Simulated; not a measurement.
# Ba2CoWO6 single point

input.yaml

```yaml
crystal:
  lattice:
    - [-0.03141, 4.135068, 4.13627]
    - [4.204675, -0.035594, 4.140453]
    - [4.113247, 4.047823, 0.055834]
  atoms:
    - { symbol: Ba, position: [0.264437, 0.263038, 0.247368] }
    - { symbol: Ba, position: [0.752445, 0.746755, 0.761597] }
    - { symbol: Co, position: [0.991208, 0.007184, 0.027634] }
    - { symbol: O, position: [0.749833, 0.250262, 0.264148] }
    - { symbol: O, position: [0.268365, 0.731084, 0.264962] }
    - { symbol: O, position: [0.254884, 0.732965, 0.752481] }
    - { symbol: O, position: [0.723746, 0.271956, 0.754557] }
    - { symbol: O, position: [0.260767, 0.253431, 0.732443] }
    - { symbol: O, position: [0.73671, 0.73538, 0.263627] }
    - { symbol: W, position: [0.48786, 0.500227, 0.502391] }
kpoints:
  mp_grid: { grid: [4, 4, 4], shift: [0.5, 0.0, 0.5] }
magnetization:
  spin_polarized: false
scf:
  occupations: { method: gaussian, width: 0.031 }
  lower_state_search: "off"
  max_iter: 200
hamiltonian:
  pseudopotentials: { kind: paw }
  xc: r2scan
  hubbard:
    projectors: all-electron-ortho-atomic
    sites:
      - { species: Co, l: d, u_eff: 2.66 }
      - { species: W, l: d, u_eff: 2.08 }
basis:
  ecutwfc: 500
  fft_grid_basis: typed
output:
  forces: true
  stress: true
  eigenvalues: true
  populations: true
  elf: true
  write_potential: true
  volumetric_format: npy
  dos:
    e_range: [-12, 8]
    de: 0.05
    projected: { site_lists: { Ba: [Ba], Co: [Co], O: [O], W: [W] } }
checkpoint:
  read: saved_state
```

The run starts from an earlier solution of this cell. 

Parts of the output:

```
Ba: projections on atomic orbitals take those of the free atom [Kr 4d10] 5s2 5p6 6s2, of charge +0.00 (hamiltonian.pseudopotentials.projection_atoms); the dataset's partial waves leave at most 9.7e-6 of an orbital's norm unspanned inside its sphere
Co: projections on atomic orbitals take those of the free atom [Ne] 3s2 3p6 3d7 4s2, of charge +0.00 (hamiltonian.pseudopotentials.projection_atoms); the dataset's partial waves leave at most 1.4e-6 of an orbital's norm unspanned inside its sphere
O: projections on atomic orbitals take those of the free atom [He] 2s2 2p4, of charge +0.00 (hamiltonian.pseudopotentials.projection_atoms); the dataset's partial waves leave at most 1.9e-8 of an orbital's norm unspanned inside its sphere
W: projections on atomic orbitals take those of the free atom [Kr 4d10 4f14] 5s2 5p6 5d4 6s2, of charge +0.00 (hamiltonian.pseudopotentials.projection_atoms); the dataset's partial waves leave at most 6.5e-5 of an orbital's norm unspanned inside its sphere
Pseudopotentials: kind: paw
Pseudopotential: Ba, paw, valence charge 10, recommended cutoff 500 eV (meta_gga), Ba.paw
Pseudopotential: Co, paw, valence charge 17, recommended cutoff 500 eV (meta_gga), Co.paw
Pseudopotential: O, paw, valence charge 6, recommended cutoff 500 eV (meta_gga), O.paw
Pseudopotential: W, paw, valence charge 14, recommended cutoff 500 eV (meta_gga), W.paw
Functional definition: r2SCAN
  exchange = r2scan_x(k0 = k0, k1 = k1, a1 = a1)
  correlation = r2scan_c
Crystal: 10 atoms, lattice volume = 140.983 Å³
Basis set: ecut = 500 eV, 3589 PW (Γ), exchange–correlation on 180×180×180 points (64 copies of the dense FFT grid, shifted against one another)
Bands: 54, of which v1, the nominal top of the filled ones, is band 44 counted from 1 (43 counted from 0)
Symmetry: 1 space group operations
Space group: P1 (ITA 1), of the structure as read, at distance tolerance 5.2e-5 Å
k-points: 32 of 64 (time reversal used)
Initial density: read from a saved state, or passed on in memory by an earlier SCF of this step, an earlier step, the calling program or the single point that the run made first
Functional: x = r2scan, c = r2scan; τ floored in thin density (d = 2e-4 eV/Å³)
SCF iter   1: F=-30873.7360 eV  Δρ=2.13e-2  dr2=3.90e-2  dr2_τ=4.93e-2
SCF iter   2: F=-30873.7610 eV  Δρ=1.11e-2  dr2=1.16e-2  dr2_τ=4.13e-2
SCF iter   3: F=-30873.7558 eV  Δρ=3.81e-3  dr2=1.26e-2  dr2_τ=1.38e-3
SCF iter   4: F=-30873.7653 eV  Δρ=4.85e-4  dr2=1.85e-4  dr2_τ=7.69e-5
SCF iter   5: F=-30873.7654 eV  Δρ=2.27e-4  dr2=4.35e-5  dr2_τ=6.02e-6
SCF iter   6: F=-30873.7655 eV  Δρ=8.78e-5  dr2=7.34e-6  dr2_τ=1.43e-6
SCF iter   7: F=-30873.7655 eV  Δρ=3.81e-5  dr2=2.27e-6  dr2_τ=1.46e-7
SCF iter   8: F=-30873.7655 eV  Δρ=2.00e-5  dr2=4.63e-7  dr2_τ=4.87e-8
SCF iter   9: F=-30873.7655 eV  Δρ=8.87e-6  dr2=5.80e-8  dr2_τ=8.98e-9
Free energy (F): -30873.7655 eV
Harris-Foulkes:  -30873.7655 eV  (|F-HF|=1.25e-8)
Internal energy: -30873.7655 eV  (E = F + TS)
E sigma→0 (E₀):  -30873.7655 eV
Entropy (-TS):    0.0000 eV (-0.000 meV/atom)
Fermi energy:    11.7979 eV
--- Per-component energies (eV) ---
  E_band       = -650.0501
  E_kinetic    = 2279.0473
  E_local      = -7713.9310  (includes V_loc(G=0)·N_el)
  E_nonlocal   = 859.7485
  E_hartree    = 3096.3007
  E_xc         = -1157.9415
  E_vxc        = -1412.7047  (∫ρ·V_xc dr)
  E_hubbard    = 3.5473  (on-site DFT+U / exact-exchange correction)
  E_vhub       = -6.7239  (the Hubbard potential's part of the band-sum identity)
  E_paw        = -21578.8157  (= ΣΔE_a)
  E_vpaw       = -930.4214  (= ΣTr[D̂ρ^β])
  E_aug_tail   = 0.0062  (compensation charges beyond the density's cutoff)
  E_vtau       = 82.3238  (kinetic-family band-sum trace: ∫τ·v_τ [+ j·A + Jᵃ·Aᵃ] dr)
  E_ewald      = -6660.7933
  E_core_change = -0.9340  (= ΣΔE_core)
  E_smearing   =  0.0000  (= −TS)
--- Stress (GPa, compression-positive) ---
      -15.4785       2.6416      -1.6058
        2.6415      -7.4858      -1.3483
       -1.6060      -1.3483     -10.0525
  P = ⅓ Tr σ = -11.0056 GPa (-110.056 kbar)
--- Löwdin populations: 10 sites ---
  site symbol       q [e]
     0     Ba      8.2361
     1     Ba      8.2373
     2     Co     15.9221
     3      O      6.9725
     4      O      6.8694
     5      O      6.9697
     6      O      6.9606
     7      O      6.9184
     8      O      6.9490
     9      W     12.2118
  spilling = 0.0087 (of n_electrons = 87.0000)
```

Origin: a strained cell with displaced atoms, so it need not be a known compound. Caveats: no spin polarisation, so a magnetic state may lie lower; the k mesh is coarse if the cell is a metal; atoms or cell far from equilibrium.

Cost: the run behind this (10 atoms in its input) took 2.1 min of wall time on 2 threads (processor not recorded). The program was a development build.
